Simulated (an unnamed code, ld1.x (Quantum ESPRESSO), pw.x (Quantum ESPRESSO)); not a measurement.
What a changed setting does to a pw.x run (diamond Br)

Potential: norm-conserving RRKJ (Kleinman–Bylander form), ld1.x (Quantum ESPRESSO) 7.5, PBE; core [Ar] 3d10, reference 4s2 4p5; waves: 4s (bound): rc 1.40 bohr; 4p (bound): rc 1.20 bohr; 4d channel at -0.1 Ry: rc 1.80 bohr; local part: all-electron potential smoothed inside 1.25 bohr (lloc = -2); core correction: none; rho0 0.005.

The reference run (k-mesh 8³, cutoffs 145/580 Ry, Fermi–Dirac 0.01 Ry, mixing_beta 0.4, conv_thr 1e-9, no spin) gives -0.10 GPa at 43.935 Å³/atom, where all-electron LAPW gives 0.00 GPa. This run, with its own iteration cap, changes k-mesh points per axis to 1, a wrong or extreme entry chosen on purpose.

```
&control
  calculation='scf', prefix='x', pseudo_dir='./', outdir='./tmp', tstress=.true., disk_io='none'
/
&system
  ibrav=0, nat=2, ntyp=1, ecutwfc=145, ecutrho=580, nbnd=15,
  occupations='smearing', smearing='fd', degauss=0.01
/
&electrons
  conv_thr=1e-09, mixing_beta=0.4, electron_maxstep=70
/
ATOMIC_SPECIES
Br 1.0 Br.UPF
CELL_PARAMETERS angstrom
  0.00000000 3.52860905 3.52860905
  3.52860905 0.00000000 3.52860905
  3.52860905 3.52860905 0.00000000
ATOMIC_POSITIONS crystal
Br 0.0000 0.0000 0.0000
Br 0.2500 0.2500 0.2500
K_POINTS automatic
1 1 1 0 0 0
```

```bash
pw.x < Br.scf.in > Br.scf.out
```

Question: How does the run end?

Answer: It converges in 7 iterations; the free energy moves by +452.8 meV/atom and the pressure by +1.38 GPa. The result is not a property of the crystal.

```
Message from routine setup:
     using ibrav=0 with symmetry is DISCOURAGED, use correct ibrav instead
     lattice parameter (alat)  =       9.4301  a.u.
     unit-cell volume          =     592.9762 (a.u.)^3
     number of electrons       =        14.00
     number of Kohn-Sham states=           15
     kinetic-energy cutoff     =     145.0000  Ry
     charge density cutoff     =     580.0000  Ry
     scf convergence threshold =      1.0E-09
     Exchange-correlation= PBE
     number of k points=     1  Fermi-Dirac smearing, width (Ry)=  0.0100
     iteration #  1     ecut=   145.00 Ry     beta= 0.40
     total energy              =     -53.59149416 Ry
     estimated scf accuracy    <       0.00568450 Ry
     iteration #  2     ecut=   145.00 Ry     beta= 0.40
     total energy              =     -53.59110180 Ry
     estimated scf accuracy    <       0.00178682 Ry
     iteration #  3     ecut=   145.00 Ry     beta= 0.40
     total energy              =     -53.59119360 Ry
     estimated scf accuracy    <       0.00004418 Ry
     iteration #  4     ecut=   145.00 Ry     beta= 0.40
     total energy              =     -53.59119941 Ry
     estimated scf accuracy    <       0.00000101 Ry
     iteration #  5     ecut=   145.00 Ry     beta= 0.40
     total energy              =     -53.59119958 Ry
     estimated scf accuracy    <       0.00000032 Ry
     iteration #  6     ecut=   145.00 Ry     beta= 0.40
     total energy              =     -53.59119960 Ry
     estimated scf accuracy    <          2.4E-09 Ry
     iteration #  7     ecut=   145.00 Ry     beta= 0.40
     the Fermi energy is    -0.4967 ev
!    total energy              =     -53.59119960 Ry
     estimated scf accuracy    <          2.6E-10 Ry
     smearing contrib. (-TS)   =      -0.03819191 Ry
     The total energy is F=E-TS. E is the sum of the following terms:
     one-electron contribution =     -15.49742322 Ry
     hartree contribution      =      11.76840899 Ry
     xc contribution           =     -10.23956643 Ry
     ewald contribution        =     -39.58442703 Ry
     convergence has been achieved in   7 iterations
          total   stress  (Ry/bohr**3)                   (kbar)     P=       12.82
     Message from routine punch:
     Nothing written, as per user request (disk_io='none')
```

The run took about 6.1 s on one core of a shared host (Intel(R) Xeon(R) 6975P-C, 192 threads, 756 GiB, load 90).
